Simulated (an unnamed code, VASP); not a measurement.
## AlGa26N27 (Al_Ga): VASP beside the unnamed code

Wanted: the spread between two codes on one cell, functional and k mesh. The cell is taken from a series of runs on this material, whose earlier steps may have relaxed, scaled, displaced or heated it; both programs get it as it stands.

Calculated with the unnamed code; plane waves, with VASP 6.6.1 beside it; r2SCAN.

### Step 1. The structure

The cell holds 54 atoms: 26 Ga, 27 N and 1 Al. Its edges and angles: a = 9.542 Å, b = 9.542 Å, c = 9.542 Å, α = 60.0°, β = 60.0°, γ = 60.0°. It derives from GaN (GaN (F-43m)). Nearest the centre at fractional (0.333, 0.667, 0.667): Al54 at 0.01 Å, N41 at 1.89 Å, N44 at 1.90 Å, N43 at 1.90 Å, N35 at 1.90 Å, Ga23 at 3.17 Å, Ga13 at 3.17 Å, Ga26 at 3.17 Å. The cell carries charge −1.

Structure file:

```xyz
54
Lattice="0.0000 6.7473 6.7473 6.7473 0.0000 6.7473 6.7473 6.7473 0.0000" Properties=species:S:1:pos:R:3 pbc="T T T"
Ga    6.7506   13.4880    6.7495
Ga    2.2527    8.9896    6.7490
Ga   11.2431    4.4964    6.7475
Ga    8.9998   13.4872    8.9972
Ga    4.5018    8.9894    8.9979
Ga    6.7498   11.2374    8.9987
Ga   11.2434    6.7392    4.5053
Ga    6.7507    8.9899   11.2463
Ga    9.0006   11.2437   11.2514
Ga    6.7508    8.9905    2.2510
Ga    8.9981    4.4968    8.9924
Ga    4.4963    6.7406    2.2459
Ga    8.9980    8.9845    4.5037
Ga    4.5013    4.4912    4.4992
Ga    6.7561    6.7419    4.5053
Ga   11.2431    8.9840    6.7497
Ga    6.7552    4.4969    6.7497
Ga    6.7501   11.2399    4.5003
Ga    2.2532    6.7407    4.5001
Ga    4.5017    8.9895    4.4997
Ga    8.9989   11.2394    6.7487
Ga    4.5008    6.7407    6.7489
Ga    6.7557    8.9844    6.7476
Ga   11.2489   11.2387    8.9972
Ga    6.7564    6.7397    8.9922
Ga    9.0016    8.9836    8.9918
N     1.1278    1.1185    1.1261
N     3.3763    3.3674    1.1261
N     5.6263    5.6162    1.1256
N     3.3763    1.1172    3.3754
N     5.6255    3.3664    3.3756
N     7.8756    5.6164    3.3752
N     5.6260    1.1178    5.6252
N     7.8757    3.3672    5.6245
N    10.0947    5.6452    5.6531
N     1.1285    3.3688    3.3752
N     3.3763    5.6169    3.3752
N     5.6262    7.8639    3.3749
N     3.3761    3.3669    5.6251
N     5.6262    5.6167    5.6244
N     7.9056    7.8364    5.6533
N     5.6261    3.3676    7.8713
N     7.9048    5.6457    7.8434
N    10.0958    7.8347    7.8439
N     1.1280    5.6176    5.6249
N     3.3770    7.8654    5.6245
N     5.6261   10.1148    5.6254
N     3.3771    5.6162    7.8730
N     5.6263    7.8648    7.8728
N     7.8760   10.1141    7.8730
N     5.6261    5.6182   10.1222
N     7.8760    7.8644   10.1221
N    10.1234   10.1142   10.1218
Al    8.9998    6.7401    6.7483
```

### Step 2. The unnamed code: single point, r2SCAN

The unnamed code runs on its PAW soft_1 files.

A single point takes one fixed geometry, so differences don't come from the geometry; what else differs is listed under the comparison.

input.yaml reads:

```yaml
crystal:
  checkpoint: "../qm1_M1.relax.run"
  host: checkpoint
total_charge: -1
basis:
  ecutwfc: 500
  xc_grid: 2
hamiltonian:
  xc: r2scan
  pseudopotentials: { kind: paw, paw: { folder: soft_1 } }
kpoints:
  mp_grid: { grid: [2, 2, 2], shift: [0.5, 0.5, 0.5] }
magnetization:
  spin_polarized: true
  initial_magnetization: 1
  spin_locking: { lock_magnetization: hard }
scf:
  occupations: { method: fixed }
  max_iter: 80
output:
  forces: true
  eigenvalues: true
  charged_corrections:
    epsilon: 6.0
    static_epsilon: 10.56
    defect_position: [0.333333, 0.666667, 0.666667]
  eigenstates: { localisation: true }
  populations: true
  efg: {}
  band_densities: [{ bands: [v1, v1] }, { bands: [c1, c1] }]
  write_density: true
  write_potential: true
  volumetric_format: npy
checkpoint:
  read: "../qm1_M1.relax.run"
  write: "../qm1_M1.point.run"
  compress: false
  write_wavefunctions: false
  write_every: 100000
```

On the command line:

```bash
$ dft run input.yaml --threads 4 --pin off --max-ram 7536MiB --backend cpu --events-out ev --progress --plain --runs-dir out
```

Numbers of over 12 decimals in the logs are rounded to 6 here.

Log:

```text
Warning: This run holds its total moment fixed (magnetization.spin_locking.lock_magnetization: hard) and mixes its density by anderson or broyden (scf.mixing.algorithm, typed or taken by auto). Slabs with a fixed moment have converged under broyden above another state at the same moment, at the default mixing steps and at smaller ones, and under scf.lower_state_search: standard, light or off a state that such a mixer [...]
crystal.checkpoint: the structure is that of <dir>, a `relax` run, at its step 4: its result, under r2scan at a charge of -1 e; 54 atoms read, 0 with a starting moment; crystal.structure_sha256 for this input is
Engine: dft, aarch64-unknown-linux-gnu
Pseudopotentials: kind: paw
Pseudopotential: Ga, paw, valence charge 13, recommended cutoff 500 eV (meta_gga), soft_1/Ga.paw
Pseudopotential: N, paw, valence charge 5, recommended cutoff 500 eV (meta_gga), soft_1/N.paw
Pseudopotential: Al, paw, valence charge 3, recommended cutoff 500 eV (meta_gga), soft_1/Al.paw
Functional definition: r2SCAN
  parameter k0 = 0.174
  parameter k1 = 0.065
  parameter a1 = 4.9479
  exchange = r2scan_x(k0 = k0, k1 = k1, a1 = a1)
  correlation = r2scan_c
Crystal: 54 atoms, lattice volume = 614.353 Å³
Basis set: ecut = 500 eV, 15593 PW (Γ), exchange–correlation on 144×144×144 points (8 copies of the dense FFT grid, shifted against one another)
Bands: 293, of which v1, the nominal top of the filled ones, is band 239 counted from 1 (238 counted from 0)
Symmetry: 1 space group operations
Space group: P1 (ITA 1), of the structure as read, at distance tolerance 8.5e-5 Å
Magnetic group: BNS 1.1 (UNI 1), of the structure as read, at distance tolerance 8.5e-5 Å
k-points: 4 of 8 (time reversal used)
Non-local potential: Ga, projectors of the file, l = 0: 2, l = 1: 2, l = 2: 3, l = 3: 1
Non-local potential: N, projectors of the file, l = 0: 2, l = 1: 2, l = 2: 1
Non-local potential: Al, projectors of the file, l = 0: 2, l = 1: 2, l = 2: 1
PAW form: soft (Blöchl's): semilocal exchange-correlation on the pseudo side does not see the compensation charge
PAW frozen core: Ga, regenerated for the run's functional (the file was generated under x = pbe(κ = 0.804, μ = 0.219515), c = pbe(β = 0.066725))
PAW frozen core: N, regenerated for the run's functional (the file was generated under x = pbe(κ = 0.804, μ = 0.219515), c = pbe(β = 0.066725))
PAW frozen core: Al, regenerated for the run's functional (the file was generated under x = pbe(κ = 0.804, μ = 0.219515), c = pbe(β = 0.066725))
PAW one-centre angular grid: Ga, 590 points (default); XC on 160 Gauss nodes
PAW one-centre angular grid: N, 302 points (default); XC on 160 Gauss nodes
PAW one-centre angular grid: Al, 302 points (default); XC on 160 Gauss nodes
Initial density: read from a saved state, or passed on in memory by an earlier SCF of this step, an earlier step, the calling program or the single point that the run made first
Stability of the state it starts from, as read at its close in the collinear treatment: not read, because the mixer in use, unlike msr1, does not test its closes by its own steps (another_mixer); its run was given moments
Starting moments: Σ|m| = 1 μB on 54 of 54 sites; this step starts from the density that it was given
Initial wavefunctions: those read from a saved state, or passed on in memory by an earlier step or the calling program
Functional: x = r2scan, c = r2scan; τ floored in thin density (d = 2e-4 eV/Å³)
SCF iter   1: F=—  HF=-109501.277729 eV  |F-HF|=—  |Δ(HF+E_count)|=         —  Δρ=5.09e-7 (↑5.09e-7 ↓4.96e-7)  dr2=3.42e-9  dr2_τ=1.48e-11  dr2_m=2.01e-12  M=1.000 μB ∫|m|=1.086 μB  β_m=1.20  ethr=6.77e-12  ⟨swp⟩=3.0  Hψ=5758  notcnv=0
preconditioner: auto → Resta (q_TF=auto, 2.616 Å⁻¹)  ε∞=4.5  [insulator: Δε(μ)=0.241 eV  Ē_g=17.443 eV  n_scr=168 (ndim 8)  ℏωp=32.7 eV  f_vac=0.001  ε∞_Penn≈4.5]
spin=Collinear: Resta preconditioning applied to the charge; magnetization (m = ρ↑ − ρ↓) channel mixes plain (no charge-response kernel on spin).
SCF iter   2: F=-109501.277729 eV  HF=-109501.277729 eV  |F-HF|=8.51e-9  |Δ(HF+E_count)|=   8.54e-9  Δρ=4.11e-7 (↑4.07e-7 ↓4.11e-7)  dr2=2.24e-9  dr2_τ=7.29e-12  dr2_m=1.13e-13  M=1.000 μB ∫|m|=1.086 μB  ethr=1.00e-12  ⟨swp⟩=5.0  Hψ=9996  notcnv=0
SCF 1 converged in 2 iterations: F = -109501.277729 eV  dr2 = 2.24e-9
[...]
k-point 2 ↑: bands = [... 235 lower, 8.8131, 8.9307, 9.0569, 13.1521, 13.3929, 13.7303, 14.2578, 14.3678, ... 50 higher]
  k-point 3 ↓: bands = [... 235 lower, 8.8537, 8.9645, 9.0992, 13.2275, 13.4529, 13.8018, 14.3296, 14.4287, ... 50 higher]
--- Löwdin populations: 54 sites ---
  site symbol       q [e]    m [muB]
     0     Ga     12.1891     0.0132
     1      N      5.8178     0.0228
     2     Ga     12.1891     0.0131
     3      N      5.8177     0.0231
     4     Ga     12.1923     0.0139
     5      N      5.8177     0.0231
     6     Ga     12.1892     0.0131
     7      N      5.8177     0.0231
     8     Ga     12.1888     0.0142
     9      N      5.8187     0.0255
    10     Ga     12.1890     0.0143
    11      N      5.8178     0.0231
    12     Ga     12.1922     0.0138
    13      N      5.8177     0.0230
    14     Ga     12.1888     0.0143
    15      N      5.8178     0.0231
    16     Ga     12.1922     0.0138
    17      N      5.8758     0.0204
    18     Ga     12.1915     0.0151
    19      N      5.8164     0.0244
    20     Ga     12.1920     0.0139
    21      N      5.8178     0.0231
    22     Ga     12.1922     0.0140
    23      N      5.8162     0.0239
[...]
46     Ga     12.1923     0.0139
    47      N      5.8177     0.0231
    48     Ga     12.1915     0.0150
    49      N      5.8164     0.0244
    50     Ga     12.1922     0.0139
    51      N      5.8177     0.0231
    52     Ga     12.1925     0.0140
    53      N      5.8162     0.0238
  spilling = 0.001782 (of n_electrons = 477.000000)
--- Band densities, each state counted as filled ---
  window                                       electrons  max residual (eV)  cut levels
  bands: [v1, v1]                    1.000000 + 1.000000             1.2e-5           0
  bands: [c1, c1]                    1.000000 + 1.000000             2.3e-5           2
```

Elapsed: 2.4 min, on 4 threads of Arm Neoverse V1, shared host; peak memory 4.7 GiB.

### Step 3. VASP: single point, r2SCAN

The same cell, functional and mesh now go to VASP, with its own data sets.

Lines of VASP's logs that name or quote its potential files are left out.

INCAR reads:

```
SYSTEM = AlGa26N27
PREC = Accurate
ENCUT = 580
EDIFF = 1E-06
NELM = 200
ISMEAR = 0
SIGMA = 0.01
LREAL = Auto
ALGO = Normal
METAGGA = R2SCAN
LASPH = .TRUE.
NELECT = 477
NBANDS = 276
ISPIN = 2
MAGMOM = 0 0 0 0 0 0 0 0 0 0 0 0 0 0 0 0 0 0 0 0 0 0 0 0 0 0 0.02 0.02 0.02 0.02 0.02 0.02 0.02 0.02 0.02 0.02 0.02 0.02 0.02 0.02 0.02 0.02 0.02 0.02 0.02 0.02 0.02 0.02 0.02 0.02 0.02 0.02 0.02 0
LORBIT = 11
LWAVE = .FALSE.
LCHARG = .FALSE.
ISIF = 2
ISYM = 0
NUPDOWN = 1
GGA_COMPAT = .FALSE.
LMIXTAU = .TRUE.
```

POSCAR reads:

```
AlGa26N27
1.0
    0.0000000000      6.7472908298      6.7472908298
    6.7472908298      0.0000000000      6.7472908298
    6.7472908298      6.7472908298      0.0000000000
Ga N Al
26 27 1
Direct
    0.9994326447      0.0008937082      0.9995971100
    0.9993472228      0.0009003380      0.3329733026
    0.0000667046      0.9999712321      0.6663366017
    0.9992571413      0.3341947829      0.9996505058
    0.9993252767      0.3342350179      0.3329722371
    0.9993842446      0.3342909778      0.6660834130
    0.0000752487      0.6676417260      0.9987191716
    0.9993348252      0.6674549226      0.3330435317
    0.9999906290      0.6675463847      0.6664098948
    0.3327802726      0.0008382775      0.9996772935
    0.3328137604      0.9999339243      0.3336481501
    0.3327381236      0.0001265920      0.6662632343
    0.3327379198      0.3347483140      0.9988275144
    0.3326659816      0.3341540604      0.3329667266
    0.3328108007      0.3349135030      0.6663893866
    0.3327681585      0.6675879669      0.9987315586
    0.3328290777      0.6675246304      0.3336515391
    0.6661966596      0.0007805930      0.9996399748
    0.6660161930      0.0009302569      0.3330062398
    0.6660077437      0.0008763987      0.6663062142
    0.6661325471      0.3340785098      0.9996325782
    0.6661056329      0.3341334664      0.3329228764
    0.6651728687      0.3348720916      0.6663781220
    0.6659672470      0.6674856523      0.9996867982
    0.6651211904      0.6675928861      0.3337610707
    0.6649946508      0.6676601358      0.6664486159
    0.0827674557      0.0841362479      0.0830101879
    0.0827909428      0.0841038058      0.4162851432
    0.0826623612      0.0841552306      0.7496981620
    0.0827302532      0.4175348070      0.0828520009
    0.0827376662      0.4175519518      0.4161942436
    0.0826987901      0.4175297493      0.7496902074
    0.0827755650      0.7509270951      0.0828891430
    0.0827051854      0.7508931706      0.4163391330
    0.0891862365      0.7486438536      0.7474694066
    0.4161282183      0.0841073756      0.0831512360
    0.4161472519      0.0840821350      0.4163170822
    0.4159196172      0.0842731564      0.7495720114
    0.4161616875      0.4175253501      0.0828349890
    0.4160928528      0.4174889044      0.4163513020
    0.4138005841      0.4240585946      0.7476106385
    0.4159325644      0.7506506406      0.0831744293
    0.4138127356      0.7486322404      0.4229262124
    0.4137083575      0.7488146864      0.7474570839
    0.7495175461      0.0841320945      0.0830533277
    0.7494057871      0.0841887198      0.4163091747
    0.7494943807      0.0842324645      0.7496010846
    0.7493499791      0.4174931800      0.0830121233
    0.7492852181      0.4175240139      0.4163326441
    0.7492677023      0.4175768660      0.7497136271
    0.7495101468      0.7506793909      0.0831530919
    0.7492252655      0.7509503451      0.4163346657
    0.7493848860      0.7507454342      0.7496152278
    0.3326237910      0.6675236795      0.6663097589
```

KPOINTS reads:

```
Points of the shifted mesh
8
Reciprocal
 0.2500000000  0.2500000000  0.2500000000 1
 0.2500000000  0.2500000000  0.7500000000 1
 0.2500000000  0.7500000000  0.2500000000 1
 0.2500000000  0.7500000000  0.7500000000 1
 0.7500000000  0.2500000000  0.2500000000 1
 0.7500000000  0.2500000000  0.7500000000 1
 0.7500000000  0.7500000000  0.2500000000 1
 0.7500000000  0.7500000000  0.7500000000 1
```

Potentials, in the order of the species: Ga_d, N and Al (PBE family, release 64).

On the command line:

```bash
$ export OMP_NUM_THREADS=3
$ mpirun -np 1 vasp_std
```

Log:

```text
[banner, memory and clock lines left out]
running    1 mpi-ranks, on    1 nodes
[...]
Offloading initialized ...    1 GPUs detected
[...]
|                                                                             |
|               ----> ADVICE to this user running VASP <----                  |
|                                                                             |
|     You enforced a specific xc type in the INCAR file but a different       |
|     [... a line on the potential file left out ...]
|     I HOPE YOU KNOW WHAT YOU ARE DOING!                                     |
|                                                                             |

 LDA part: xc-table for (None), standard interpolation
 POSCAR, INCAR and KPOINTS ok, starting setup
[...]
entering main loop
       N       E                     dE             d eps       ncg     rms          rms(c)
DAV:   1     0.955553638323E+04    0.95555E+04   -0.18472E+05  9072   0.350E+03
DAV:   2     0.195546221843E+04   -0.76001E+04   -0.72495E+04  8832   0.103E+03
DAV:   3    -0.319880335804E+03   -0.22753E+04   -0.21424E+04 10400   0.357E+02
DAV:   4    -0.668834945135E+03   -0.34895E+03   -0.33834E+03  9696   0.137E+02
DAV:   5    -0.713727920458E+03   -0.44893E+02   -0.44374E+02 14864   0.487E+01BRMIX: very serious problems
 the old and the new charge density differ
 old charge density:   476.00000 new  477.00000
    0.381E+01
DAV:   6    -0.575073419713E+03    0.13865E+03   -0.16253E+02 13872   0.628E+01    0.118E+01
DAV:   7    -0.579438856438E+03   -0.43654E+01   -0.46031E+01 10048   0.152E+01    0.962E+00
DAV:   8    -0.579903838747E+03   -0.46498E+00   -0.40514E+00 11640   0.175E+01    0.274E+00
DAV:   9    -0.579849772450E+03    0.54066E-01   -0.11547E+00 11136   0.937E+00    0.133E+00
[...]
DAV:  18    -0.579856684913E+03    0.49760E-05   -0.77253E-06 10192   0.139E-02    0.514E-03
DAV:  19    -0.579856688141E+03   -0.32277E-05   -0.72816E-06  8008   0.252E-02    0.207E-03
DAV:  20    -0.579856688059E+03    0.81640E-07   -0.11791E-06  5376   0.659E-03
   1 F= -.57985669E+03 E0= -.57985669E+03  d E =-.224769E-11  mag=     1.0000
```

Parts of OUTCAR (step 3):

```text
  FREE ENERGIE OF THE ION-ELECTRON SYSTEM (eV)
  ---------------------------------------------------
  free  energy   TOTEN  =      -579.8566880591 eV

  energy  without entropy=     -579.8566880591  energy(sigma->0) =     -579.85668806

 magnetization (x)
# of ion       s       p       d       tot
------------------------------------------
    1        0.007  -0.000  -0.000   0.006
    2        0.006  -0.000  -0.000   0.006
    3        0.006   0.000  -0.000   0.006
    4        0.006  -0.000  -0.000   0.006
    5        0.006   0.000  -0.000   0.006
    6        0.006   0.000  -0.000   0.006
    7        0.006   0.000  -0.000   0.006
    8        0.006   0.000  -0.000   0.006
    9        0.006   0.000  -0.000   0.006
   10        0.007   0.001  -0.000   0.007
   11        0.006   0.000  -0.000   0.006
   12        0.006   0.000  -0.000   0.006
   13        0.006   0.000  -0.000   0.006
[...]
--------------------------------------------------
tot          0.426   0.269  -0.009   0.686

[... 1 further part left out ...]
```

The run ends at a pressure of 4.76 GPa, with forces up to 0.10 eV/Å.

### Step 4. Side by side

Known differences besides the potentials themselves: VASP starts from the moments at which the unnamed code ended; VASP keeps PBE cores, the unnamed code makes them for the functional; fixed occupations in the unnamed code, narrow Gaussian smearing in VASP; the cutoff is 500 eV in the unnamed code and 580 eV in VASP (PREC = Accurate, projectors in real space). Total energies have different zeros and are not compared.

Compared:

| quantity | unnamed code | VASP | difference |
| --- | --- | --- | --- |
| total moment, fixed by the input (μB) | 1.00 | 1.00 | 0.00 |

The largest component of a force difference here is 48 meV/Å. The cell carries a charge of -1 e against a uniform background, so its pressure also hangs on how the neutralising background is counted, and in a defect's cell a gap may be the spacing between its levels.

### Step 5. Results

```
r.m.s. force difference (single point, r2SCAN) : 13 meV/Å
```

**Reading.** The r.m.s. force difference is 13 meV/Å (single point, r2SCAN), beyond the 12 meV/Å picked in this series as the mark of a large difference. What causes the difference of the single point, r2SCAN pair stays open here. Such differences can come from data sets, numerical settings and the points named under the comparisons, not from the functional's error against experiment.

[Lines on the potential files, build, host, timing and source positions are cut from VASP's logs without a mark.]

[Logs are printed without paths, hosts, clocks, repeated set-up lines and the standing remarks that a program may print on its own settings, such as how far it seeks lower states.]

[Hosts, paths, dates, database ids (printed as entryN), source tags and the programs' standing remarks are cut or masked in the printed files.]

[VASP runs that did not converge can be left out without a line of their own.]
